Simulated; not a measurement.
## Two states of EuGe₂

```
Ge Eu
1.0
     2.09872    3.66595    0.00488
    -2.12709    3.68233   -0.00432
     0.01018    0.00035    4.64460
Ge Eu
2 1
Direct
  0.33907 0.39038 0.52508
  0.65568 0.65463 0.48590
  0.02223 0.97299 0.03605
```

Method: r2SCAN; PAW, plane waves to 500 eV, 5×5×4 (shifted by 0, 0, 0.5 steps) mesh, methfessel-paxton occupations (width 0.0603 eV), atoms fixed.

State A: Eu3 up (collinear spin). State B: no moments (no spin polarisation).

Task: Which state is lower, and how do they differ?

Result: State A is lower by 2508.1 meV an atom at zero smearing.

| state | free energy (meV/atom) | largest moment in a small sphere (μB) | net moment (μB/cell) | gap on mesh (eV) | pressure (GPa) | largest force (eV/Å) |
| --- | --- | --- | --- | --- | --- | --- |
| A | 0.0 | 6.80 | 6.94 | metal | 4.0 | 4.18 |
| B | 2507.9 | 0.00 | 0.00 | metal | 1.1 | 4.18 |

Origin: a cell with some sites substituted, so it need not be a known compound. Caveats: the k mesh is coarse if the cell is a metal; atoms or cell far from equilibrium; f shells without a U or exact exchange are poorly placed; open f shell without moments.

Cost: of two timed runs behind this (inputs of 3 atoms), the shorter took 66 s of wall time and the longer 3.9 min, on one thread (processor not recorded). The program was a development build.
